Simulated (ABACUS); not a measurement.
Set up this calculation in ABACUS 3.10.1, as an ASE script.

* Task: relaxation of cell and atoms
* Functional: PBE
* Potentials or basis: PseudoDojo NC SR 0.4.1 PBE standard, lanthanides 3+ (f in core)
* Cutoff: 1361 eV
* Density cutoff: 5442 eV
* Basis: DZP LCAO (the cutoffs set its grid)
* k mesh: 6 × 3 × 2
* Occupations: fermi-dirac, width 0.05 eV
* Spin: no spin polarisation
* Radial cutoff of the potentials (pseudo_rcut): 10 bohr
* Max steps of the relaxation: 60
* Force threshold: 0.01 eV/Å
* Optimiser: cg
* Stress threshold: 0.5 kbar
* SCF threshold on the density: 1e-07
* Max SCF steps: 100
* Eigensolver: genelpa
* Mixing: broyden
* Mixing share: 0.7
* Symmetry key: 1

The structure of TmGa3Hg3As2N4 lies in POSCAR:

```
TmGa3Hg3As2N4
1.0
    3.3629400000      0.0034600000      0.0297700000
   -0.0355100000      8.2407300000      0.0576400000
   -0.3959300000     -2.7550000000      9.5863200000
Tm Ga Hg As N
1 3 3 2 4
Direct
    0.2956900000      0.8245900000      0.6887100000
    0.2826500000      0.2108800000      0.5578000000
    0.7733800000      0.8554100000      0.4503300000
    0.7778900000      0.4578200000      0.4945400000
    0.6109800000      0.7530600000      0.1913500000
    0.2778700000      0.2545500000      0.1902100000
    0.8092000000      0.4053800000      0.8659800000
    0.2966900000      0.1545400000      0.9294000000
    0.3238700000      0.6884200000      0.9374000000
    0.7901900000      0.3180200000      0.6283800000
    0.7846200000      0.6966400000      0.5745700000
    0.2782100000      0.9729700000      0.5295300000
    0.2691300000      0.3512800000      0.4060700000
```

The cell was built by a generator and needn't be a form met in nature.

One way to write it, as run:

run_abacus.py

```python
"""ABACUS run from a structure file: ASE reads it, the script writes STRU, KPT and INPUT."""
import re
import subprocess
from ase.io import read
from ase.units import Bohr

atoms = read("POSCAR")
atoms = atoms[(-atoms.numbers).argsort(kind="stable")]  # ABACUS lists atoms element by element
pseudo = {'Hg': 'Hg.upf', 'Tm': 'Tm.upf', 'As': 'As.upf', 'Ga': 'Ga.upf', 'N': 'N.upf'}
orbital = {'Hg': 'Hg_confined-atom_7au_3s2p2d1f.orb', 'Tm': 'Tm_confined-atom_8au_3s2p2d1f.orb', 'As': 'As_confined-atom_7au_2s2p2d.orb', 'Ga': 'Ga_confined-atom_8au_2s2p2d.orb', 'N': 'N_confined-atom_6au_2s2p1d.orb'}
magmoms = None
kmesh = [6, 3, 2]
params = {
    'suffix': 'TmGa3Hg3As2N4',
    'calculation': 'cell-relax',
    'basis_type': 'lcao',
    'pseudo_dir': './',
    'orbital_dir': './',
    'symmetry': 1,
    'dft_functional': 'pbe',
    'ecutwfc': 100,
    'pseudo_rcut': 10,
    'nspin': 1,
    'nbands': 96,
    'ks_solver': 'genelpa',
    'smearing_method': 'fd',
    'smearing_sigma': 0.00367493,
    'scf_thr': 1e-07,
    'scf_nmax': 100,
    'mixing_type': 'broyden',
    'mixing_beta': 0.7,
    'cal_force': 1,
    'cal_stress': 1,
    'out_mul': 1,
    'relax_nmax': 60,
    'force_thr_ev': 0.01,
    'relax_method': 'cg',
    'out_stru': 1,
    'stress_thr': 0.5,
}

symbols = atoms.get_chemical_symbols()
elements = list(dict.fromkeys(symbols))
lines = ["ATOMIC_SPECIES"] + [f"{e} {atoms.get_masses()[symbols.index(e)]:.4f} {pseudo[e]}" for e in elements]
if orbital:
    lines += ["", "NUMERICAL_ORBITAL"] + [orbital[e] for e in elements]
lines += ["", "LATTICE_CONSTANT", f"{1 / Bohr:.10f}", "", "LATTICE_VECTORS"]
lines += [" ".join(f"{x:.10f}" for x in v) for v in atoms.cell]
lines += ["", "ATOMIC_POSITIONS", "Direct"]
for e in elements:
    lines += ["", e, "0.0", str(symbols.count(e))]
    for i, p in enumerate(atoms.get_scaled_positions(wrap=False)):
        if symbols[i] == e:
            mag = "" if magmoms is None else " mag " + " ".join(str(x) for x in (magmoms[i] if isinstance(magmoms[i], list) else [magmoms[i]]))
            lines.append(" ".join(f"{x:.10f}" for x in p) + " 1 1 1" + mag)
open("STRU", "w").write("\n".join(lines) + "\n")
open("KPT", "w").write("K_POINTS\n0\nGamma\n%d %d %d 0 0 0\n" % tuple(kmesh))
open("INPUT", "w").write("INPUT_PARAMETERS\n" + "".join(f"{k:<20s}{v}\n" for k, v in params.items()))

done = subprocess.run(['mpirun', '-np', '8', 'abacus'])
if done.returncode:
    raise SystemExit(done.returncode)
log = open("OUT.TmGa3Hg3As2N4/running_cell-relax.log").read()
print("final energy (eV):", re.findall(r"FINAL_ETOT_IS (\S+)", log))
```

Potentials or basis: PseudoDojo NC SR 0.4.1 PBE standard, lanthanides 3+ (f in core), DZP LCAO (the cutoffs set its grid).

The run is started by

```bash
$ OMP_NUM_THREADS=1 python run_abacus.py > log
```

Results of the run:

```
Largest force after relaxing : 0.009 eV/Å
Mulliken charges             : Hg +0.22, +0.29, +0.34; Tm +1.13; As -0.29, -0.35; Ga +0.62, +0.11, +0.50; N -0.64, -0.71, -0.63, -0.59 e
```

Caveat: the atomic orbitals were generated for these runs and aren't a published set; Mulliken charges move with the basis; the local potential of these files has a noisy tail that shifts the pressure, which isn't listed; the basis of atomic orbitals isn't converged, which shifts pressures, moduli and gaps; the run has no spin polarisation.

It took 15 min on 8 MPI ranks on AMD EPYC 7B13 (Zen 3), on a shared host, peak memory 5.4 GiB a rank.
